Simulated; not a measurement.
The calculation used an electronic-structure code, DFT PBE, scalar-relativistic, plane waves, PAW. All cells share a 420 eV cutoff and Γ-centred k meshes spaced at most about 0.3 Å⁻¹ (about 0.25 or finer for metals, 2π included). No spin polarisation.

Formation energies are uncorrected and refer to the elements' standard structures at the same level.

Temperature and zero-point effects are left out. The comparison covers the computed candidates alone. These runs have no spin–orbit coupling, which can matter for W.

A search for Zr3SiW gave 5 distinct relaxed structures. Coordination counts W or Zr atoms around Si (for each partner element, those within 1.25 times its shortest distance or 1.15 times the sum of covalent radii, where it is the nearest in units of that sum or under 1.3; the shortest distance is added where it is long for a bond). Cells relaxed within their symmetry can be saddle points.

**Question.** What is the best candidate for Zr3SiW?

**Answer.** The one with space group I4mm (No. 107), reached from: a relaxed cell, shaken at random and relaxed again. It has a = 3.476 Å, c = 15.839 Å, 19.1 Å³/atom, no gap on the mesh. Around Zr on its first site lie 4 W at 2.92 Å, 5 Zr at 3.08–3.16 Å, 1 Si at 3.30 Å and 4 Zr at 3.48 Å; Zr on its second site has 4 Si at 2.86 Å, 1 Zr at 2.91 Å, 4 W at 2.92 Å, 1 Zr at 3.16 Å and 4 Zr at 3.48 Å; Si has 8 Zr at 2.85–2.86 Å, 1 W at 3.04 Å, 1 Zr at 3.30 Å and 4 Si at 3.48 Å; around W lie 8 Zr at 2.92 Å, 1 Si at 3.04 Å, 1 Zr at 3.43 Å and 4 W at 3.48 Å; 1 more site not described. Its energy over the elements is −0.22 eV/atom. It lies below the elements, which doesn't yet make it stable against other compounds or structures. An observed structure of this formula, if there is one, may be missing.

```cif
data_structure
_symmetry_space_group_name_H-M 'P 1'
_symmetry_Int_Tables_number 1
_cell_length_a 8.2924
_cell_length_b 8.2924
_cell_length_c 8.2924
_cell_angle_alpha 155.801
_cell_angle_beta 155.801
_cell_angle_gamma 34.487
_cell_volume 95.71
loop_
_atom_site_label
_atom_site_type_symbol
_atom_site_fract_x
_atom_site_fract_y
_atom_site_fract_z
_atom_site_occupancy
Zr1 Zr 0.30382 0.30382 0.00000 1
Zr2 Zr 0.50321 0.50321 0.00000 1
Zr3 Zr 0.68697 0.68697 0.00000 1
Si1 Si 0.09568 0.09568 0.00000 1
W1 W 0.90375 0.90375 0.00000 1
```

**Question.** How much higher is the Pm-3m structure with 25.3 Å³/atom and coordination Si 12 from 3.6 Å (reached from: RbCuBr3 type (Pm-3m))?

**Answer.** 1.17 eV/atom. It has the antiperovskite type. It has no gap on its mesh.

**Question.** How much higher is the P4/mmm structure with 21.9 Å³/atom and coordination Si 8 (reached from: random cell)?

**Answer.** 0.55 eV/atom. It has no gap on its mesh.
